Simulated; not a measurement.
Method: DFT PBE, scalar-relativistic, plane waves, PAW. Settings: cutoff 420 eV, Γ-centred meshes spaced at most about 0.3 Å⁻¹, and about 0.25 Å⁻¹ or finer for metals (2π included), Gaussian smearing. No spin polarisation.

These are static total energies at zero pressure.

Task: Which of these relaxed structures of Ga2Te2O is the lowest in energy?
A.

Space group P6/mmm (No. 191). a = 5.305 Å, b = 5.305 Å, c = 6.402 Å, α = 90.00°, β = 90.00°, γ = 120.00°
| atom | site | symmetry | x | y | z |
| --- | --- | --- | --- | --- | --- |
| Ga | 2e | 6mm | 0.0000 | 0.0000 | 0.2190 |
| Te | 2c | -6m2 | 0.3333 | 0.6667 | 0.0000 |
| O | 1b | 6/mmm | 0.0000 | 0.0000 | 0.5000 |

B.

Space group P-3m1 (No. 164). a = 4.115 Å, b = 4.115 Å, c = 7.326 Å, α = 90.00°, β = 90.00°, γ = 120.00°
```csv
atom,site,symmetry,x,y,z
Ga,2d,3m.,0.6667,0.3333,0.3800
Te,2d,3m.,0.6667,0.3333,0.8003
O,1a,-3m.,0.0000,0.0000,0.0000
```

C.

Space group P6/mmm (No. 191). a = 5.280 Å, b = 5.280 Å, c = 8.399 Å, α = 90.00°, β = 90.00°, γ = 120.00°
```json
{"atom": "Ga", "site": "2e", "symmetry": "6mm", "x": "0.0000", "y": "0.0000", "z": "0.2706"}
{"atom": "Te", "site": "2d", "symmetry": "-6m2", "x": "0.3333", "y": "0.6667", "z": "0.5000"}
{"atom": "O", "site": "1b", "symmetry": "6/mmm", "x": "0.0000", "y": "0.0000", "z": "0.5000"}
```

D.

Space group Imm2 (No. 44). a = 4.208 Å, b = 11.555 Å, c = 5.964 Å, α = 90.00°, β = 90.00°, γ = 90.00°
| atom | site | symmetry | x | y | z |
| --- | --- | --- | --- | --- | --- |
| Ga | 4d | m.. | 0.0000 | 0.3591 | 0.0266 |
| Te | 4d | m.. | 0.0000 | 0.1575 | 0.2422 |
| O | 2b | mm2 | 0.5000 | 0.0000 | 0.6624 |

Result: D. The next of these, A, lies 0.49 eV/atom higher. Counting O or Te atoms around Ga (for each partner element, those within 1.25 times its shortest distance or 1.15 times the sum of covalent radii, where it is the nearest in units of that sum or under 1.3; a plus sign parts groups by distance over the sum of covalent radii): D has Ga 4; A has Ga 1+6; C has Ga 1; B has Ga 3+1. All come from invented guesses. The lowest form computed isn't among them: it has space group P6_3/mmc (No. 194), 30.9 Å³/atom and lies 36 meV/atom below the best shown.

No dispersion correction is applied, so the spacing and binding between layers, chains or molecules are poorly described (P6/mmm at 31.2 Å³/atom, P6/mmm at 40.6 Å³/atom), and this can change margins and order among such cells. Spin–orbit coupling, which can matter for Te, is left out. Cells relaxed within their symmetry can be saddle points. Some candidate types were left out of the draw beforehand, so a known form may be missing.
